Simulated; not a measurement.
Level of theory: DFT PBE, scalar-relativistic, plane waves, PAW. Several structures of Ta2SN4 from a search were relaxed, and the powder pattern of one of them was computed from 10° to 70° in 2θ (λ = 1.5406 Å).

Cu Kα1 powder pattern (kinematic, no thermal factors).
```tsv
2θ (°)	relative intensity
16.04	100
18.90	2
22.08	1
24.78	30
28.79	21
28.83	21
29.61	27
29.70	22
32.41	13
36.98	15
37.07	15
38.33	8
38.34	8
38.34	11
38.40	11
41.15	9
41.29	11
44.99	7
45.04	7
45.06	7
45.16	7
49.49	5
49.95	5
50.07	5
50.81	6
53.58	4
53.70	6
56.03	3
56.20	4
56.48	5
56.57	5
56.60	4
56.73	4
57.05	5
59.43	4
59.45	4
59.46	3
59.52	3
59.63	3
59.71	3
61.46	3
61.68	2
63.12	2
63.16	2
64.43	3
64.45	3
64.55	3
64.65	3
65.56	3
65.58	2
65.61	3
65.70	2
65.79	2
65.93	2
67.08	2
67.24	2
67.85	2
```

Question: Which structure gives it?
A.

Space group Cm (No. 8). a = 6.441 Å, b = 7.200 Å, c = 6.081 Å, α = 90.00°, β = 105.35°, γ = 90.00°
```
atom  site  symmetry       x       y       z
  Ta    4b         1  0.5249  0.2499  0.5283
   S    2a         m  0.8573  0.0000  0.8568
   N    4b         1  0.7320  0.7384  0.3572
   N    2a         m  0.0361  0.0000  0.6861
   N    2a         m  0.5928  0.0000  0.6861
```

B.

Space group P2/m (No. 10). a = 5.497 Å, b = 3.090 Å, c = 6.256 Å, α = 90.00°, β = 105.08°, γ = 90.00°
```csv
atom,site,symmetry,x,y,z
Ta,1g,2/m,0.5000,0.0000,0.5000
Ta,1f,2/m,0.0000,0.5000,0.5000
S,1a,2/m,0.0000,0.0000,0.0000
N,2n,m,0.6284,0.5000,0.3400
N,2m,m,0.8951,0.0000,0.6938
```

C.

Space group P-1 (No. 2). a = 3.201 Å, b = 5.334 Å, c = 5.545 Å, α = 97.21°, β = 105.77°, γ = 92.97°
```json
{"atom": "Ta", "site": "1a", "symmetry": "-1", "x": "0.0000", "y": "0.0000", "z": "0.0000"}
{"atom": "Ta", "site": "1e", "symmetry": "-1", "x": "0.5000", "y": "0.5000", "z": "0.0000"}
{"atom": "S", "site": "1f", "symmetry": "-1", "x": "0.5000", "y": "0.0000", "z": "0.5000"}
{"atom": "N", "site": "2i", "symmetry": "1", "x": "0.4003", "y": "0.8105", "z": "0.7931"}
{"atom": "N", "site": "2i", "symmetry": "1", "x": "0.8834", "y": "0.3042", "z": "0.7988"}
```

D.

Space group P1 (No. 1). a = 4.825 Å, b = 4.829 Å, c = 5.748 Å, α = 100.87°, β = 100.57°, γ = 96.12°
```tsv
atom	site	symmetry	x	y	z
Ta	1a	1	0.2575	0.7762	0.5272
Ta	1a	1	0.7719	0.2914	0.5255
S	1a	1	0.9135	0.8017	0.8585
N	1a	1	0.9859	0.4673	0.3313
N	1a	1	0.0233	0.0438	0.6986
N	1a	1	0.4561	0.0092	0.3598
N	1a	1	0.5918	0.6103	0.6991
```

Answer: D. Its strongest line, at 2θ = 16.04°, has d = λ/(2 sin θ) = 5.521 Å and is the (0 0 1) reflection of the conventional P1 cell with a = 4.825 Å, b = 4.829 Å, c = 5.748 Å, α = 100.9°, β = 100.6°, γ = 96.1°. The others have their strongest lines at 14.7° (P2/m); 15.1° (Cm); 16.8° (P-1). In energy it is the lowest of those shown.

These are computed cells and needn't be stable.

Timing: 4 of the runs behind this (PBE cell relaxation; inputs of 7 atoms) took 8.1 to 12 min of wall time each, on one thread of Intel Xeon at 2.5 GHz (Skylake/Cascade Lake). Launch command: `dft run input.yaml --threads 1 --pin off --max-ram 2560MiB --backend cpu --events-out ev --progress --plain --runs-dir out`. The hosts were shared with other jobs. The program was a development build.
